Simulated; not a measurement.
## SiO₂ under strain — 17O NMR of the central transition

Cell: an entry of the Crystallography Open Database (COD), relaxed with PBE at fixed cell and then changed (z compressed by 2 %, ions relaxed).

```
Si O
1.0
     4.77500    0.00000    0.00000
    -2.38750    4.13527    0.00000
     0.00000    0.00000    5.19851
Si O
3 6
Direct
  0.45261 0.00000 0.83333
  0.00000 0.45261 0.16667
  0.54739 0.54739 0.50000
  0.40125 0.29309 0.73714
  0.29309 0.40125 0.26286
  0.70691 0.10816 0.07048
  0.59875 0.89184 0.59619
  0.89184 0.59875 0.40381
  0.10816 0.70691 0.92952
```

Atom numbers follow the list; atoms alike are taken as one site, whose name carries the number of the first.

Computed with an electronic-structure code: DFT, PBE, plane waves and PAW, scalar-relativistic, 420 eV cutoff, Γ-centred 7×7×6 k-points, Fermi–Dirac smearing 0.02 eV.

17O has I = 5/2 and Q = -25.58 mb (Pyykkö 2018); at 23.5 T its Larmor frequency is ν₀ = 135.7 MHz. Only the quadrupole interaction is simulated: positions count from each site's isotropic chemical shift, and J coupling is left out, as are shift anisotropy and dipolar coupling, which fast spinning averages.

Simulated pattern of one O site (fast magic-angle spinning, Gaussian broadening 0.1 kHz):

(offset (kHz), height): (-3.326, 0), (-3.218, 1), (-3.111, 7), (-3.003, 8), (-2.895, 9), (-2.787, 9), (-2.680, 9), (-2.572, 9), (-2.464, 10), (-2.357, 23), (-2.249, 35), (-2.141, 39), (-2.033, 43), (-1.926, 53), (-1.818, 84), (-1.710, 93), (-1.602, 72), (-1.495, 66), (-1.387, 63), (-1.279, 63), (-1.172, 65), (-1.064, 70), (-0.956, 81), (-0.848, 100), (-0.741, 81), (-0.633, 66), (-0.525, 58), (-0.417, 53), (-0.310, 49), (-0.202, 34), (-0.094, 3), (0.014, 0)

**Question.** Which |C_Q| and η does the pattern imply?

**Answer.** The pattern spans 3.00 kHz before broadening and its centre of gravity is at -1.30 kHz, which fixes P_Q; the places of the horns and steps fix η. That gives P_Q = 5.42 MHz, |C_Q| = 5.29 MHz and η = 0.38. The sign of C_Q can't be read from the pattern.

At O V_zz runs parallel to the line that joins its two neighbours (within 1°).

At this changed cell the PBE pressure is 8 GPa.

Cost: the run behind this (9 atoms in its input) took 7.9 s of wall time on 4 threads of Intel Xeon Platinum 8488C (Sapphire Rapids), with a peak memory of 0.53 GiB. Command: `dft run input.yaml --threads 4 --pin off --max-ram 8192MiB --backend cpu --events-out ev --progress --plain --runs-dir out`. The host was shared, so the time is rough. The program was a development build.
